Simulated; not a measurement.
# CsAsH2O4: a short molecular-dynamics run

What does CsAsH2O4 do over 30 steps of 0.5 fs under a Langevin thermostat at 300 K? The cell is a distorted structure of 16 atoms, taken as it stands, without a relaxation.

All numbers below are computed with an electronic-structure code (DFT PBE, plane waves, PAW, scalar-relativistic, no spin polarisation).

## (1) Starting point

The cell holds 16 atoms (As2Cs2H4O8): a = 6.892 Å, b = 6.948 Å, c = 7.254 Å, α = 109.52°, β = 109.05°, γ = 108.42°.

As a file:

```xyz
16
Lattice="-0.0113 5.5962 4.0227 -0.0226 -5.6304 4.0709 6.0038 0.0229 -4.0716" Properties=species:S:1:pos:R:3 pbc="T T T"
As    0.0047   -0.0643    7.9800
As    3.0211    2.8397    1.9816
Cs    0.2228   -0.0271    3.8515
Cs    2.9818   -2.7745    1.8061
H     5.4765   -3.5387   -1.0546
H     0.5113    3.3900    2.9930
H     3.5130   -0.7135    4.9776
H     2.4914    0.8990    0.9185
O     1.4183   -0.3665    1.0439
O     4.5591   -5.1969    0.9560
O     1.4415    2.5401    2.9213
O     4.4738   -2.4325   -0.9498
O     0.3522   -4.2851    2.9504
O     5.6640   -1.4220    3.0831
O     2.6804   -1.4331    5.1387
O     3.4201    1.4908    0.9116
```

## (2) Molecular dynamics

Contents of input.yaml:

```yaml
crystal:
  lattice:
    - [-0.011325, 5.596206, 4.022669]
    - [-0.022582, -5.630407, 4.070919]
    - [6.003774, 0.022938, -4.071601]
  atoms:
    - { symbol: As, position: [0.986437, 0.991884, 0.006376] }
    - { symbol: As, position: [0.754112, 0.247234, 0.505553] }
    - { symbol: Cs, position: [0.494961, 0.496927, 0.039911] }
    - { symbol: Cs, position: [0.226393, 0.719825, 0.499786] }
    - { symbol: H, position: [0.011853, 0.644001, 0.914627] }
    - { symbol: H, position: [0.718389, 0.112293, 0.086935] }
    - { symbol: H, position: [0.84966, 0.973629, 0.590397] }
    - { symbol: H, position: [0.403765, 0.243346, 0.416643] }
    - { symbol: O, position: [0.215986, 0.280734, 0.237702] }
    - { symbol: O, position: [0.036275, 0.962178, 0.763066] }
    - { symbol: O, position: [0.71148, 0.257004, 0.242416] }
    - { symbol: O, position: [0.039737, 0.474573, 0.747028] }
    - { symbol: O, position: [0.012637, 0.773867, 0.0616] }
    - { symbol: O, position: [0.731339, 0.983313, 0.94848] }
    - { symbol: O, position: [0.735365, 0.987264, 0.451552] }
    - { symbol: O, position: [0.533852, 0.268166, 0.571669] }
kpoints:
  mp_grid: { grid: [3, 3, 3] }
magnetization:
  spin_polarized: false
scf:
  occupations: { method: gaussian, width: 0.1 }
hamiltonian:
  pseudopotentials: { kind: paw }
  xc: pbe
basis:
  ecutwfc: 420
md:
  timestep: 0.5
  n_steps: 30
  ensemble: nvt_langevin
  temperature: 300.0
  initial_velocities: maxwell_boltzmann
  seed: 507028
```

Launch:

```console
> dft run input.yaml --threads 2 --pin off --max-ram 2560MiB --backend cpu --events-out ev --progress --plain --runs-dir out
```

The log of the run:

```text
Warning: md: disabling space-group detection — thermal motion breaks the input geometry's symmetry, so no spatial operation reduces the k-mesh or symmetrises the density; time reversal is kept, so that k and −k are solved as one point where they differ and the mesh holds both, and exact exchange and, on two spinor components, a DFT+U term hold to it where the run has them: on two components no moment then forms, and a state that bears one, which a typed moment (crystal.atoms[].spin; refused beside efield: under a hybrid functional) reaches, can lie lower, under hf by electronvolts; crystal.symmetry.detect: false (a key that needs symmetry detection or time reversal refuses this as the deck is read) with time_reversal: false beside it drops time reversal too
Warning: RAYON_NUM_THREADS=2 ignored (pool sized by the plan → 2); use --threads N
Engine: dft, aarch64-unknown-linux-gnu
Pseudopotentials: kind: paw
Pseudopotential: As, paw, valence charge 15, recommended cutoff 420 eV (normal), As.paw
Pseudopotential: Cs, paw, valence charge 9, recommended cutoff 420 eV (normal), Cs.paw
Pseudopotential: H, paw, valence charge 1, recommended cutoff 420 eV (normal), H.paw
Pseudopotential: O, paw, valence charge 6, recommended cutoff 420 eV (normal), O.paw
Functional definition: PBE
  parameter kappa = 0.804
  parameter beta = 0.06672455060314922
  exchange = pbe_x(kappa = kappa, mu = beta*pi^2/3)
  correlation = pbe_c(beta = beta)
Crystal: 16 atoms, lattice volume = 271.982 Å³
Basis set: ecut = 420 eV, 5317 PW (Γ), exchange–correlation on 96×96×100 points (8 copies of the dense FFT grid, shifted against one another)
Bands: 66, of which v1, the nominal top of the filled ones, is band 50 counted from 1 (49 counted from 0)
Symmetry: 1 space group operations
k-points: 14 of 27 (time reversal used)
Non-local potential: As, projectors of the file, l = 0: 2, l = 1: 2, l = 2: 3, l = 3: 1
Non-local potential: Cs, projectors of the file, l = 0: 3, l = 1: 2, l = 2: 2, l = 3: 2
Non-local potential: H, projectors of the file, l = 0: 2, l = 1: 1
Non-local potential: O, projectors of the file, l = 0: 2, l = 1: 2, l = 2: 1
PAW form: soft (Blöchl's): semilocal exchange-correlation on the pseudo side does not see the compensation charge
PAW one-centre angular grid: As, 590 points (default); XC on 64 Gauss nodes
PAW one-centre angular grid: Cs, 194 points (default); XC on 64 Gauss nodes
PAW one-centre angular grid: H, 110 points (default); XC on 64 Gauss nodes
PAW one-centre angular grid: O, 110 points (default); XC on 64 Gauss nodes
Initial density: superposition of atomic densities (neutral atoms: chi_scale 0, normalization atom), corrected by the library's trained network
Initial wavefunctions: pseudopotential atomic-orbital guess
Functional: x = pbe(κ = 0.804, μ = 0.2195149727645171), c = pbe(β = 0.06672455060314922)
SCF iter   1: F=—  HF=-25657.093793 eV  |F-HF|=—  |Δ(HF+E_count)|=         —  Δρ=1.81e-3  dr2=4.27e-3  ethr=1.77e-3  ⟨swp⟩=6.0  Hψ=3943  notcnv=0  defer=64
preconditioner: auto → Resta (q_TF=auto, 2.309 Å⁻¹)  ε∞=3.0  [insulator: Δε(μ)=2.686 eV  Ē_g=14.370 eV  σ=0.100 eV  W_gap=1.00  n_scr=54 (ndim 8)  ℏωp=20.1 eV  f_vac=0.201  D(μ)=0.00/eV (n_scr^D=0)  ε∞_Penn≈3.0]
SCF iter   2: F=—  HF=-25657.095313 eV  |F-HF|=—  |Δ(HF+E_count)|=   1.52e-3  Δρ=9.24e-4  dr2=1.14e-3  ethr=4.27e-6  ⟨swp⟩=2.5  Hψ=1908  notcnv=0  defer=73
SCF iter   3: F=—  HF=-25657.096311 eV  |F-HF|=—  |Δ(HF+E_count)|=   9.98e-4  Δρ=4.84e-4  dr2=3.74e-4  ethr=1.14e-6  ⟨swp⟩=2.0  Hψ=1254  notcnv=0  defer=73
SCF iter   4: F=—  HF=-25657.096644 eV  |F-HF|=—  |Δ(HF+E_count)|=   3.32e-4  Δρ=1.17e-4  dr2=3.55e-5  ethr=3.74e-7  ⟨swp⟩=2.0  Hψ=1268  notcnv=0  defer=73
SCF iter   5: F=—  HF=-25657.096657 eV  |F-HF|=—  |Δ(HF+E_count)|=   1.34e-5  Δρ=5.44e-5  dr2=7.68e-6  ethr=3.55e-8  ⟨swp⟩=2.0  Hψ=1240  notcnv=0  defer=73
SCF iter   6: F=—  HF=-25657.096539 eV  |F-HF|=—  |Δ(HF+E_count)|=   1.18e-4  Δρ=3.47e-5  dr2=3.11e-6  ethr=7.68e-9  ⟨swp⟩=2.0  Hψ=1240  notcnv=0  defer=73
SCF iter   7: F=—  HF=-25657.096539 eV  |F-HF|=—  |Δ(HF+E_count)|=   4.01e-7  Δρ=1.22e-5  dr2=3.71e-7  ethr=3.11e-9  ⟨swp⟩=2.0  Hψ=1240  notcnv=0  defer=73
SCF iter   8: F=—  HF=-25657.096539 eV  |F-HF|=—  |Δ(HF+E_count)|=   6.59e-8  Δρ=4.70e-6  dr2=5.42e-8  ethr=3.71e-10  ⟨swp⟩=2.0  Hψ=1298  notcnv=0  defer=73
SCF iter   9: F=-25657.096539 eV  HF=-25657.096539 eV  |F-HF|=4.50e-9  |Δ(HF+E_count)|=   6.28e-8  Δρ=2.36e-6  dr2=1.44e-8  ethr=1.60e-11  ⟨swp⟩=5.0  Hψ=3286  notcnv=0
SCF 1 converged in 9 iterations: F = -25657.096539 eV  dr2 = 1.44e-8
md step     0: t =     0.00 fs  T =   281.2 K  F+E_penalty+E_count = -25657.09653930 eV  E_kin = 0.581670 eV  (9 SCF iters)
Initial density: handed on by an earlier stage of this run
Initial wavefunctions: those handed on with the density
iter 1 solved again at ethr=6.93e-7 eV; its pass at ethr=3.10e-3 eV (dr2=6.93e-4 eV) is discarded
SCF iter   1: F=—  HF=-25657.098789 eV  |F-HF|=—  |Δ(HF+E_count)|=         —  Δρ=7.83e-4  dr2=5.69e-4  ethr=6.93e-7  ⟨swp⟩=3.1  Hψ=4142  notcnv=0
preconditioner: auto → Resta (q_TF=auto, 2.309 Å⁻¹)  ε∞=3.0  [insulator: Δε(μ)=2.698 eV  Ē_g=14.374 eV  σ=0.100 eV  W_gap=1.00  n_scr=54 (ndim 8)  ℏωp=20.1 eV  f_vac=0.201  D(μ)=0.00/eV (n_scr^D=0)  ε∞_Penn≈3.0]
SCF iter   2: F=—  HF=-25657.098787 eV  |F-HF|=—  |Δ(HF+E_count)|=   1.64e-6  Δρ=3.98e-4  dr2=1.54e-4  ethr=5.69e-7  ⟨swp⟩=2.0  Hψ=1298  notcnv=0
SCF iter   3: F=—  HF=-25657.098819 eV  |F-HF|=—  |Δ(HF+E_count)|=   3.15e-5  Δρ=1.79e-4  dr2=6.77e-5  ethr=1.54e-7  ⟨swp⟩=2.0  Hψ=1426  notcnv=0
SCF iter   4: F=—  HF=-25657.098810 eV  |F-HF|=—  |Δ(HF+E_count)|=   8.71e-6  Δρ=3.59e-5  dr2=4.10e-6  ethr=6.77e-8  ⟨swp⟩=2.0  Hψ=1306  notcnv=0
SCF iter   5: F=—  HF=-25657.098687 eV  |F-HF|=—  |Δ(HF+E_count)|=   1.23e-4  Δρ=2.76e-5  dr2=1.92e-6  ethr=4.10e-9  ⟨swp⟩=2.0  Hψ=1414  notcnv=0
SCF iter   6: F=—  HF=-25657.098687 eV  |F-HF|=—  |Δ(HF+E_count)|=   3.90e-8  Δρ=7.22e-6  dr2=1.24e-7  ethr=1.92e-9  ⟨swp⟩=2.0  Hψ=1407  notcnv=0
SCF iter   7: F=—  HF=-25657.098687 eV  |F-HF|=—  |Δ(HF+E_count)|=   6.85e-8  Δρ=3.86e-6  dr2=3.81e-8  ethr=1.24e-10  ⟨swp⟩=2.0  Hψ=1400  notcnv=0
SCF iter   8: F=-25657.098687 eV  HF=-25657.098687 eV  |F-HF|=1.59e-9  |Δ(HF+E_count)|=   1.13e-8  Δρ=1.66e-6  dr2=7.02e-9  ethr=1.60e-11  ⟨swp⟩=5.0  Hψ=3072  notcnv=0
SCF 2 converged in 8 iterations: F = -25657.098687 eV  dr2 = 7.02e-9
md step     1: t =     0.50 fs  T =   288.5 K  F+E_penalty+E_count = -25657.09868669 eV  E_kin = 0.596749 eV  (8 SCF iters)
iter 1 solved again at ethr=7.16e-7 eV; its pass at ethr=3.10e-3 eV (dr2=7.16e-4 eV) is discarded
SCF iter   1: F=—  HF=-25657.112914 eV  |F-HF|=—  |Δ(HF+E_count)|=         —  Δρ=8.15e-4  dr2=5.95e-4  ethr=7.16e-7  ⟨swp⟩=3.0  Hψ=4023  notcnv=0
preconditioner: auto → Resta (q_TF=auto, 2.309 Å⁻¹)  ε∞=3.0  [insulator: Δε(μ)=2.692 eV  Ē_g=14.376 eV  σ=0.100 eV  W_gap=1.00  n_scr=54 (ndim 8)  ℏωp=20.1 eV  f_vac=0.201  D(μ)=0.00/eV (n_scr^D=0)  ε∞_Penn≈3.0]
SCF iter   2: F=—  HF=-25657.112915 eV  |F-HF|=—  |Δ(HF+E_count)|=   1.58e-6  Δρ=4.09e-4  dr2=1.65e-4  ethr=5.95e-7  ⟨swp⟩=2.2  Hψ=1183  notcnv=0
SCF iter   3: F=—  HF=-25657.112937 eV  |F-HF|=—  |Δ(HF+E_count)|=   2.18e-5  Δρ=1.87e-4  dr2=5.93e-5  ethr=1.65e-7  ⟨swp⟩=2.0  Hψ=1313  notcnv=0
SCF iter   4: F=—  HF=-25657.112934 eV  |F-HF|=—  |Δ(HF+E_count)|=   3.00e-6  Δρ=3.82e-5  dr2=4.51e-6  ethr=5.93e-8  ⟨swp⟩=2.0  Hψ=1300  notcnv=0
SCF iter   5: F=—  HF=-25657.112812 eV  |F-HF|=—  |Δ(HF+E_count)|=   1.22e-4  Δρ=2.78e-5  dr2=1.91e-6  ethr=4.51e-9  ⟨swp⟩=2.0  Hψ=1414  notcnv=0
SCF iter   6: F=—  HF=-25657.112812 eV  |F-HF|=—  |Δ(HF+E_count)|=   1.17e-8  Δρ=7.02e-6  dr2=1.24e-7  ethr=1.91e-9  ⟨swp⟩=2.0  Hψ=1406  notcnv=0
SCF iter   7: F=—  HF=-25657.112812 eV  |F-HF|=—  |Δ(HF+E_count)|=   6.97e-8  Δρ=3.97e-6  dr2=3.89e-8  ethr=1.24e-10  ⟨swp⟩=2.0  Hψ=1400  notcnv=0
SCF iter   8: F=-25657.112812 eV  HF=-25657.112812 eV  |F-HF|=1.32e-9  |Δ(HF+E_count)|=   1.07e-8  Δρ=1.61e-6  dr2=6.59e-9  ethr=1.60e-11  ⟨swp⟩=5.0  Hψ=3058  notcnv=0
SCF 3 converged in 8 iterations: F = -25657.112812 eV  dr2 = 6.59e-9
md step     2: t =     1.00 fs  T =   303.1 K  F+E_penalty+E_count = -25657.11281227 eV  E_kin = 0.626797 eV  (8 SCF iters)
[... from here on, the SCF cycles and remarks between the steps are left out ...]
md step     3: t =     1.50 fs  T =   311.6 K  F+E_penalty+E_count = -25657.13970972 eV  E_kin = 0.644526 eV  (8 SCF iters)
md step     4: t =     2.00 fs  T =   332.4 K  F+E_penalty+E_count = -25657.17986909 eV  E_kin = 0.687417 eV  (8 SCF iters)
md step     5: t =     2.50 fs  T =   341.3 K  F+E_penalty+E_count = -25657.23129158 eV  E_kin = 0.705822 eV  (5 SCF iters)
md step     6: t =     3.00 fs  T =   380.4 K  F+E_penalty+E_count = -25657.29409712 eV  E_kin = 0.786739 eV  (6 SCF iters)
md step     7: t =     3.50 fs  T =   407.8 K  F+E_penalty+E_count = -25657.36637006 eV  E_kin = 0.843322 eV  (5 SCF iters)
md step     8: t =     4.00 fs  T =   422.4 K  F+E_penalty+E_count = -25657.44437873 eV  E_kin = 0.873551 eV  (5 SCF iters)
md step     9: t =     4.50 fs  T =   453.5 K  F+E_penalty+E_count = -25657.52768892 eV  E_kin = 0.937925 eV  (5 SCF iters)
md step    10: t =     5.00 fs  T =   493.5 K  F+E_penalty+E_count = -25657.61656537 eV  E_kin = 1.020674 eV  (8 SCF iters)
md step    11: t =     5.50 fs  T =   536.0 K  F+E_penalty+E_count = -25657.70810972 eV  E_kin = 1.108593 eV  (5 SCF iters)
md step    12: t =     6.00 fs  T =   594.5 K  F+E_penalty+E_count = -25657.79852258 eV  E_kin = 1.229572 eV  (5 SCF iters)
md step    13: t =     6.50 fs  T =   631.6 K  F+E_penalty+E_count = -25657.88429783 eV  E_kin = 1.306313 eV  (5 SCF iters)
md step    14: t =     7.00 fs  T =   672.8 K  F+E_penalty+E_count = -25657.96254103 eV  E_kin = 1.391521 eV  (5 SCF iters)
md step    15: t =     7.50 fs  T =   700.3 K  F+E_penalty+E_count = -25658.03233568 eV  E_kin = 1.448412 eV  (5 SCF iters)
md step    16: t =     8.00 fs  T =   722.8 K  F+E_penalty+E_count = -25658.09278272 eV  E_kin = 1.494910 eV  (5 SCF iters)
md step    17: t =     8.50 fs  T =   743.3 K  F+E_penalty+E_count = -25658.14534516 eV  E_kin = 1.537350 eV  (6 SCF iters)
md step    18: t =     9.00 fs  T =   768.7 K  F+E_penalty+E_count = -25658.19488585 eV  E_kin = 1.589890 eV  (6 SCF iters)
md step    19: t =     9.50 fs  T =   759.5 K  F+E_penalty+E_count = -25658.24347257 eV  E_kin = 1.570778 eV  (5 SCF iters)
md step    20: t =    10.00 fs  T =   797.3 K  F+E_penalty+E_count = -25658.29139960 eV  E_kin = 1.649019 eV  (8 SCF iters)
md step    21: t =    10.50 fs  T =   816.0 K  F+E_penalty+E_count = -25658.33721777 eV  E_kin = 1.687615 eV  (6 SCF iters)
md step    22: t =    11.00 fs  T =   811.9 K  F+E_penalty+E_count = -25658.37752537 eV  E_kin = 1.679056 eV  (5 SCF iters)
md step    23: t =    11.50 fs  T =   801.1 K  F+E_penalty+E_count = -25658.40657278 eV  E_kin = 1.656753 eV  (6 SCF iters)
md step    24: t =    12.00 fs  T =   815.3 K  F+E_penalty+E_count = -25658.42090512 eV  E_kin = 1.686104 eV  (5 SCF iters)
md step    25: t =    12.50 fs  T =   818.0 K  F+E_penalty+E_count = -25658.41742365 eV  E_kin = 1.691767 eV  (4 SCF iters)
md step    26: t =    13.00 fs  T =   831.6 K  F+E_penalty+E_count = -25658.39541332 eV  E_kin = 1.719956 eV  (5 SCF iters)
md step    27: t =    13.50 fs  T =   820.2 K  F+E_penalty+E_count = -25658.36003872 eV  E_kin = 1.696361 eV  (5 SCF iters)
md step    28: t =    14.00 fs  T =   796.5 K  F+E_penalty+E_count = -25658.31524322 eV  E_kin = 1.647196 eV  (5 SCF iters)
md step    29: t =    14.50 fs  T =   775.5 K  F+E_penalty+E_count = -25658.26600864 eV  E_kin = 1.603805 eV  (5 SCF iters)
iter 1 solved again at ethr=2.11e-6 eV; its pass at ethr=3.10e-3 eV (dr2=2.11e-3 eV) is discarded
SCF iter   1: F=—  HF=-25658.216715 eV  |F-HF|=—  |Δ(HF+E_count)|=         —  Δρ=1.51e-3  dr2=2.63e-3  ethr=2.11e-6  ⟨swp⟩=3.1  Hψ=4792  notcnv=0
preconditioner: auto → Resta (q_TF=auto, 2.309 Å⁻¹)  ε∞=2.9  [insulator: Δε(μ)=3.652 eV  Ē_g=14.713 eV  σ=0.100 eV  W_gap=1.00  n_scr=54 (ndim 8)  ℏωp=20.1 eV  f_vac=0.207  D(μ)=0.00/eV (n_scr^D=0)  ε∞_Penn≈2.9]
SCF iter   2: F=—  HF=-25658.216269 eV  |F-HF|=—  |Δ(HF+E_count)|=   4.46e-4  Δρ=6.46e-4  dr2=5.22e-4  ethr=2.11e-6  ⟨swp⟩=2.0  Hψ=1405  notcnv=0
SCF iter   3: F=—  HF=-25658.216227 eV  |F-HF|=—  |Δ(HF+E_count)|=   4.20e-5  Δρ=3.27e-4  dr2=1.26e-4  ethr=5.22e-7  ⟨swp⟩=2.0  Hψ=1259  notcnv=0
SCF iter   4: F=—  HF=-25658.216229 eV  |F-HF|=—  |Δ(HF+E_count)|=   2.53e-6  Δρ=6.93e-5  dr2=1.43e-5  ethr=1.26e-7  ⟨swp⟩=2.0  Hψ=1372  notcnv=0
SCF iter   5: F=—  HF=-25658.216105 eV  |F-HF|=—  |Δ(HF+E_count)|=   1.24e-4  Δρ=3.29e-5  dr2=2.76e-6  ethr=1.43e-8  ⟨swp⟩=2.0  Hψ=1414  notcnv=0
SCF iter   6: F=—  HF=-25658.216106 eV  |F-HF|=—  |Δ(HF+E_count)|=   4.90e-7  Δρ=1.37e-5  dr2=5.04e-7  ethr=2.76e-9  ⟨swp⟩=2.0  Hψ=1358  notcnv=0
SCF iter   7: F=—  HF=-25658.216106 eV  |F-HF|=—  |Δ(HF+E_count)|=   8.15e-8  Δρ=5.57e-6  dr2=7.37e-8  ethr=5.04e-10  ⟨swp⟩=2.1  Hψ=1560  notcnv=0
SCF iter   8: F=-25658.216106 eV  HF=-25658.216106 eV  |F-HF|=1.16e-10  |Δ(HF+E_count)|=   4.42e-8  Δρ=2.33e-6  dr2=1.36e-8  ethr=1.60e-11  ⟨swp⟩=5.0  Hψ=3115  notcnv=0
SCF 31 converged in 8 iterations: F = -25658.216106 eV  dr2 = 1.36e-8
md step    30: t =    15.00 fs  T =   744.3 K  F+E_penalty+E_count = -25658.21610579 eV  E_kin = 1.539347 eV  (8 SCF iters)
SCF converged after 8 iterations
Free energy (F): -25658.216106 eV
Harris-Foulkes:  -25658.216106 eV  (|F-HF|=1.16e-10)
Internal energy: -25658.216106 eV  (E = F + TS)
E sigma→0 (E₀):  -25658.216106 eV
Fermi energy:    3.842433 eV
--- Per-component energies (eV) ---
  E_band       = -1070.675426
  E_kinetic    = 1939.134179
  E_local      = -11144.276776  (includes V_loc(G=0)·N_el)
  E_nonlocal   = -878.399895
  E_hartree    = 5052.265867
  E_xc         = -1128.543646
  E_vxc        = -1205.216866  (∫ρ·V_xc dr)
  E_paw        = -15083.361120  (= ΣΔE_a)
  E_vpaw       = 113.537219  (= ΣTr[D̂ρ^β])
  E_aug_tail   = 0.015541  (compensation charges beyond the density's cutoff)
  E_ewald      = -4415.050254
  E_smearing   = -0.000000  (= −TS)
  E_closure    = -0.000000  (closes the sum)
  Σ components = -25658.216106   (vs F -25658.216106, Δ=0.00e0)
--- Forces (eV/Å), atoms counted from 1 ---
  atom   1  As    -1.60344625    -0.76293569    -1.83668936
  atom   2  As    -1.45305833     0.58229864    -1.43392309
  atom   3  Cs    -0.22589568     0.01489521     0.04217257
  atom   4  Cs     0.12619507     0.01002106     0.19611421
  atom   5  H      0.80787340    -0.85463609    -0.43705061
  atom   6  H     -0.83043494    -0.32884205     0.18820986
  atom   7  H     -0.15271992    -0.46029053    -0.47379594
  atom   8  H     -0.00067170     1.52347841     0.15602393
  atom   9  O      2.63572574    -0.37688023     1.24750818
  atom  10  O     -0.92821873     0.35465954     0.51869882
  atom  11  O     -0.26160734     0.36253578    -0.24631549
  atom  12  O      1.67971217     0.08398791     1.21499352
  atom  13  O     -1.08291375     0.48840479     0.31347719
  atom  14  O      1.62346843     0.74378517     0.38921776
  atom  15  O      0.28724449    -0.49459081     0.21468214
  atom  16  O     -0.62122011    -0.88586680    -0.05333068
  max |Σ_I F_I| component: 3.25e-5 eV/Å
--- MD trajectory: 30 steps, t = 0.0 → 15.0 fs ---
  final state: T = 744.3 K   F+E_penalty+E_count = -25658.21610579 eV   E_kin = 1.539347 eV
```

Wall time 4.6 min (2 threads of Arm Neoverse V1, shared host); peak memory 0.74 GiB.

## (3) What the atoms did

One step in 3; energies are changes from step 0; msd is the mean square displacement from the start, the centre of mass held:

| time (fs) | T (K) | potential energy change (meV/atom) | msd H (Å²) | msd O (Å²) | msd As (Å²) | msd Cs (Å²) |
| --- | --- | --- | --- | --- | --- | --- |
| 0.0 | 281 | 0.0 | 0.000 | 0.000 | 0.000 | 0.000 |
| 1.5 | 312 | -2.7 | 0.001 | 0.000 | 0.000 | 0.000 |
| 3.0 | 380 | -12.3 | 0.005 | 0.001 | 0.000 | 0.000 |
| 4.5 | 454 | -26.9 | 0.011 | 0.001 | 0.000 | 0.000 |
| 6.0 | 595 | -43.9 | 0.019 | 0.003 | 0.000 | 0.000 |
| 7.5 | 700 | -58.5 | 0.030 | 0.005 | 0.001 | 0.000 |
| 9.0 | 769 | -68.6 | 0.041 | 0.008 | 0.001 | 0.000 |
| 10.5 | 816 | -77.5 | 0.052 | 0.011 | 0.002 | 0.000 |
| 12.0 | 815 | -82.8 | 0.061 | 0.016 | 0.003 | 0.000 |
| 13.5 | 820 | -79.0 | 0.067 | 0.021 | 0.004 | 0.000 |
| 15.0 | 744 | -70.0 | 0.069 | 0.027 | 0.005 | 0.000 |

time (fs), T (K) and a bar:
```
      0.0        281 
      0.5        289 
      1.5        312 ##
      2.0        332 ###
      2.5        341 ###
      3.5        408 #######
      4.0        422 ########
      4.5        454 #########
      5.0        494 ############
      6.0        595 #################
      6.5        632 ###################
      7.0        673 #####################
      8.0        723 ########################
      8.5        743 #########################
      9.0        769 ###########################
     10.0        797 ############################
     10.5        816 #############################
     11.0        812 #############################
     11.5        801 ############################
     12.5        818 #############################
     13.0        832 ##############################
     13.5        820 #############################
     14.5        775 ###########################
     15.0        744 #########################
```

Pair distribution over the second half of the run:

| r (Å) | g O–O | g H–O | g As–O |
| --- | --- | --- | --- |
| 0.68 | 0.00 | 0.00 | 0.00 |
| 0.84 | 0.00 | 0.00 | 0.00 |
| 1.00 | 0.00 | 7.24 | 0.00 |
| 1.16 | 0.00 | 5.86 | 0.00 |
| 1.32 | 0.00 | 4.14 | 0.00 |
| 1.48 | 0.00 | 1.89 | 0.00 |
| 1.64 | 0.00 | 2.27 | 8.63 |
| 1.80 | 0.00 | 0.40 | 13.74 |
| 1.96 | 0.00 | 0.00 | 0.00 |
| 2.12 | 0.00 | 0.00 | 0.00 |
| 2.28 | 0.00 | 0.00 | 0.00 |
| 2.44 | 0.71 | 0.00 | 0.00 |
| 2.60 | 1.92 | 0.02 | 0.00 |
| 2.76 | 2.96 | 2.20 | 0.00 |

First peaks of g(r) (not always the tallest), and, where a minimum follows, the mean number of second-named atoms round a first-named one up to the next minimum:

| pair | peak (Å) | height | minimum (Å) | neighbours |
| --- | --- | --- | --- | --- |
| H–O | 1.08 | 7.3 | 1.88 | 2.0 |
| As–O | 1.72 | 17.3 | 1.96 | 4.0 |

(Part 1 of 2 ends here.)
